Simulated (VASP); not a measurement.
Input of a VASP 6.6.1 run:

The input INCAR:

```
SYSTEM = Si49H20
PREC     = Accurate       ! precision mode
ENCUT    = 400            ! plane-wave cutoff, eV
EDIFF    = 1E-6           ! SCF threshold, eV
ISMEAR   = 0              ! smearing method
SIGMA    = 0.05           ! smearing width, eV
LREAL    = Auto         
LASPH    = .True.         ! aspherical terms in the spheres
NELM     = 60             ! most SCF steps
ALGO     = Fast           ! electronic algorithm
ISIF     = 2              ! what is computed and relaxed
LWAVE    = .False.        ! write WAVECAR
LCHARG   = .False.        ! write CHGCAR
GGA      = PS             ! functional
NBANDS   = 148            ! bands
ISYM     = 0            
LUSENCCL = .False.
```

The input KPOINTS:

```
regular mesh
0
Gamma
  1 1 1
  0 0 0
```

POSCAR

```
Si49H20                                 
1.0
    7.6805938572      7.6805938572      0.0000000000
   -7.6805938572      7.6805938572      0.0000000000
    0.0000000000      0.0000000000     23.4276500000
  Si              H             
    49    20
Selective dynamics
Direct
     0.6850383162351646    0.3150121100616958    0.4099184903561716   T   T   T
     0.8140858875300054    0.6823086022737935    0.4098333697256737   T   T   T
     0.0494579217264830    0.9506344573004785    0.4285072289814042   T   T   T
     0.3177077541478847    0.1859614263239600    0.4098209525643136   T   T   T
     0.9631238789279460    0.5402076259802737    0.4383994230680227   T   T   T
     0.2057066128554372    0.7942369069222830    0.4273967363389163   T   T   T
     0.4597981515485700    0.0369554547060628    0.4383272627246087   T   T   T
     0.5389904754004283    0.4610299093303857    0.4399428077067521   T   T   T
     0.8743012328156221    0.3902774318667031    0.3774048334298380   T   T   T
     0.8831985692961143    0.8717358700016370    0.3755862260771664   T   T   T
     0.1282924227959748    0.1168464009728530    0.3755800348496453   T   T   T
     0.3878936280047410    0.3768071032653761    0.3780231260417315   T   T   T
     0.1131154792493718    0.6304396827122768    0.3770919201385674   T   T   T
     0.3695900032899231    0.8867840455152204    0.3771071702215235   T   T   T
     0.6097492491515528    0.1257640802307825    0.3773673376183156   T   T   T
     0.6232412372371814    0.6121238054794289    0.3780188389990130   T   T   T
     0.9983280449229055    0.2521941363510263    0.3240114715347736   T   T   T
     0.0023386076359852    0.7497614645808282    0.3120357713165117   T   T   T
     0.2502732285722248    0.9976363321600326    0.3120559063435793   T   T   T
     0.4983677779267197    0.2511418994891994    0.3124611621220911   T   T   T
     0.2487757619707661    0.5012546955571765    0.3252060576477946   T   T   T
     0.4987965808827622    0.7512172259760598    0.3251933615368413   T   T   T
     0.7478445398857617    0.0016963711003242    0.3240085433874851   T   T   T
     0.7489156610575569    0.5016242115245958    0.3124694482844159   T   T   T
     0.8727112613270026    0.1273186857372976    0.2645097818301776   T   T   T
     0.8759707409799781    0.6250413272522237    0.2568154793480314   T   T   T
     0.1236799861894865    0.8763339278840362    0.2556473652526796   T   T   T
     0.3749608366264247    0.1240243641019225    0.2568236130069134   T   T   T
     0.1263165082725369    0.3746383250561441    0.2646394500152262   T   T   T
     0.3730430709087373    0.6269630922829715    0.2651557682279992   T   T   T
     0.6253896789523351    0.8737048184015169    0.2646379419020938   T   T   T
     0.6226157365470124    0.3774220198236460    0.2565890506002586   T   T   T
     0.7503273738067093    0.2496808988351516    0.2025667072571160   T   T   T
     0.7482703985707823    0.7518764994740745    0.2025712220572908   T   T   T
     0.9956452185061061    0.0043638866558223    0.2025021758550078   T   T   T
     0.2481264027174253    0.2517251821899247    0.2025737412459277   T   T   T
     0.0029472461078120    0.4973599491335122    0.2028086257184347   T   T   T
     0.2514415875868153    0.7485581413153970    0.2022935791487515   T   T   T
     0.5026418868546390    0.9970600872451719    0.2028099566450843   T   T   T
     0.4954383358492415    0.5045680675757545    0.2026988497114668   T   T   T
     0.8750000000000000    0.3750000000000000    0.1455075519999980   F   F   F
     0.8750000000000000    0.8750000000000000    0.1455075519999980   F   F   F
     0.1250000000000000    0.1250000000000000    0.1455075519999980   F   F   F
     0.3750000000000000    0.3750000000000000    0.1455075519999980   F   F   F
     0.1250000000000000    0.6250000000000000    0.1455075519999980   F   F   F
     0.3750000000000000    0.8750000000000000    0.1455075519999980   F   F   F
     0.6250000000000000    0.1250000000000000    0.1455075519999980   F   F   F
     0.6250000000000000    0.6250000000000000    0.1455075519999980   F   F   F
     0.2550010235874236    0.7446273975958836    0.5223667086915713   T   T   T
     0.9516281893000027    0.2983718106999973    0.1067115139999970   F   F   F
     0.7983718106999973    0.4516281893000027    0.1067115139999970   F   F   F
     0.9516281893000027    0.7983718106999973    0.1067115139999970   F   F   F
     0.7983718106999973    0.9516281893000027    0.1067115139999970   F   F   F
     0.2016281893000027    0.0483718106999973    0.1067115139999970   F   F   F
     0.0483718106999973    0.2016281893000027    0.1067115139999970   F   F   F
     0.4516281893000027    0.2983718106999973    0.1067115139999970   F   F   F
     0.2983718106999973    0.4516281893000027    0.1067115139999970   F   F   F
     0.2016281893000027    0.5483718106999973    0.1067115139999970   F   F   F
     0.0483718106999973    0.7016281893000027    0.1067115139999970   F   F   F
     0.4516281893000027    0.7983718106999973    0.1067115139999970   F   F   F
     0.2983718106999973    0.9516281893000027    0.1067115139999970   F   F   F
     0.7016281893000027    0.0483718106999973    0.1067115139999970   F   F   F
     0.5483718106999973    0.2016281893000027    0.1067115139999970   F   F   F
     0.7016281893000027    0.5483718106999973    0.1067115139999970   F   F   F
     0.5483718106999973    0.7016281893000027    0.1067115139999970   F   F   F
     0.3854560560986923    0.7799851084735716    0.5344095311556480   T   T   T
     0.1726207147695842    0.8119150971005193    0.5628575143623769   T   T   T
     0.2398815561407227    0.6092858544176868    0.5315903231516559   T   T   T
     0.0124524336931182    0.9876206492621189    0.4878064830548777   T   T   T
```

Potentials or basis: VASP PAW PBE potentials, release 64 (Si, H).

Command:

```console
$ cat potpaw_PBE.64/Si/POTCAR potpaw_PBE.64/H/POTCAR > POTCAR
$ mpirun -np 1 vasp_gam > vasp.out
```

(1) What does it give for the largest force?

(2) Estimate the band gap on the k mesh.

Answers

(1) 0.349 eV/Å.

(2) 0.46 eV, direct.

Caveat: the PAW data sets were made with another functional, which shifts forces and pressure a little.

The PBEsol single point behind this (69 atoms in its input) needed 1.7 min of wall time on one NVIDIA H100 GPU, with one MPI rank of AMD EPYC 7R13 (Zen 3). The host and GPU were shared, so the time is rough.
